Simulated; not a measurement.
input.yaml

```yaml
crystal:
  lattice:
    - [-1.4917693464, 1.4917693464, 1.4917693464]
    - [1.4917693464, -1.4917693464, 1.4917693464]
    - [1.4917693464, 1.4917693464, -1.4917693464]
  atoms:
    - { symbol: V, position: [0.0, 0.0, 0.0] }
hamiltonian:
  xc: r2scan
  pseudopotentials:
    kind: paw
    paw:
      V: "pseudopotentials/V.paw"
basis:
  ecutwfc: 500
  fft_grid_basis: typed
kpoints:
  mp_grid: { grid: [24, 24, 24], shift: [0, 0, 0] }
magnetization:
  spin_polarized: false
scf:
  occupations: { method: fermi_dirac, width: 0.1 }
```

and its output:

```
Engine: dft, x86_64-unknown-linux-gnu
Pseudopotentials: kind: paw
Pseudopotential: V, paw, valence charge 13, recommended cutoff 500 eV (meta_gga) 
Functional definition: r2SCAN
  parameter k0 = 0.174
  parameter k1 = 0.065
  parameter a1 = 4.9479
  exchange = r2scan_x(k0 = k0, k1 = k1, a1 = a1)
  correlation = r2scan_c
Crystal: 1 atoms, lattice volume = 13.279 Å³
Basis set: ecut = 500 eV, 321 PW (Γ), exchange–correlation on 80×80×80 points (64 copies of the dense FFT grid, shifted against one another)
Bands: 11, of which v1, the nominal top of the filled ones, is band 7 counted from 1 (6 counted from 0)
Symmetry: 48 space group operations
Space group: Im-3m (ITA 229), of the structure as read, at distance tolerance 2.4e-5 Å
k-points: 413 of 13824
Non-local potential: V, projectors of the file, l = 0: 3, l = 1: 2, l = 2: 3, l = 3: 1
PAW form: soft (Blöchl's): semilocal exchange-correlation on the pseudo side does not see the compensation charge
PAW frozen core: V, regenerated for the run's functional (the file was generated under x = pbe(κ = 0.804, μ = 0.2195149727645171), c = pbe(β = 0.06672455060314922))
PAW one-centre angular grid: V, 590 points (default); XC on 160 Gauss nodes
Initial density: superposition of atomic densities (neutral atoms: chi_scale 0, normalization atom), corrected by the library's trained network
Initial wavefunctions: pseudopotential atomic-orbital guess
Functional: x = r2scan, c = r2scan; τ floored in thin density (d = 2e-4 eV/Å³)
SCF iter   1: F=—  HF=-2917.065480 eV  |F-HF|=—  |Δ(HF+E_count)|=         —  Δρ=1.73e-2  dr2=2.97e-2  dr2_τ=2.00e-2  ethr=1.77e-3  ⟨swp⟩=4.3  Hψ=22988  notcnv=0
SCF iter   2: F=—  HF=-2917.093498 eV  |F-HF|=—  |Δ(HF+E_count)|=   2.80e-2  Δρ=7.97e-3  dr2=5.86e-3  dr2_τ=4.76e-4  ethr=2.28e-4  ⟨swp⟩=2.6  Hψ=11689  notcnv=0  defer=12
SCF iter   3: F=—  HF=-2917.092118 eV  |F-HF|=—  |Δ(HF+E_count)|=   1.38e-3  Δρ=2.37e-3  dr2=2.71e-4  dr2_τ=5.61e-5  ethr=4.51e-5  ⟨swp⟩=2.9  Hψ=8666  notcnv=0  defer=12
SCF iter   4: F=—  HF=-2917.092570 eV  |F-HF|=—  |Δ(HF+E_count)|=   4.52e-4  Δρ=3.35e-4  dr2=5.87e-6  dr2_τ=1.50e-6  ethr=2.08e-6  ⟨swp⟩=2.8  Hψ=7335  notcnv=0  defer=12
SCF iter   5: F=—  HF=-2917.092583 eV  |F-HF|=—  |Δ(HF+E_count)|=   1.29e-5  Δρ=8.19e-5  dr2=3.12e-7  dr2_τ=3.30e-8  ethr=4.52e-8  ⟨swp⟩=2.9  Hψ=7353  notcnv=0  defer=12
SCF iter   6: F=-2917.092584 eV  HF=-2917.092584 eV  |F-HF|=2.16e-9  |Δ(HF+E_count)|=   5.82e-7  Δρ=1.14e-5  dr2=1.09e-8  dr2_τ=7.87e-10  ethr=7.69e-10  ⟨swp⟩=2.9  Hψ=9307  notcnv=0
SCF 1 converged in 6 iterations: F = -2917.092584 eV  dr2 = 1.09e-8
SCF converged after 6 iterations
Free energy (F): -2917.092584 eV
Harris-Foulkes:  -2917.092584 eV  (|F-HF|=2.16e-9)
Internal energy: -2917.039237 eV  (E = F + TS)
E sigma→0 (E₀):  -2917.065910 eV
Entropy (-TS):   -0.053347 eV (-53.347 meV/atom)
Fermi energy:    16.756360 eV
--- Per-component energies (eV) ---
  E_band       = -156.166404
  E_kinetic    = 336.757558
  E_local      = -880.809805  (includes V_loc(G=0)·N_el)
  E_nonlocal   = -45.728591
  E_hartree    = 405.237162
  E_xc         = -126.815183
  E_vxc        = -184.641601  (∫ρ·V_xc dr)
  E_paw        = -1121.234166  (= ΣΔE_a)
  E_vpaw       = -204.584508  (= ΣTr[D̂ρ^β])
  E_aug_tail   = 0.000167  (compensation charges beyond the density's cutoff)
  E_vtau       = 12.370087  (kinetic-family band-sum trace: ∫τ·v_τ [+ j·A + Jᵃ·Aᵃ] dr)
  E_ewald      = -1484.180598
  E_core_change = -0.265781  (= ΣΔE_core)
  E_smearing   = -0.053347  (= −TS)
  E_closure    = 0.000000  (closes the sum)
  Σ components = -2917.092584   (vs F -2917.092584, Δ=0.00e0)
```

Time and hardware: the run behind this took 6 s of wall time on one thread (processor not recorded). The program was a development build.
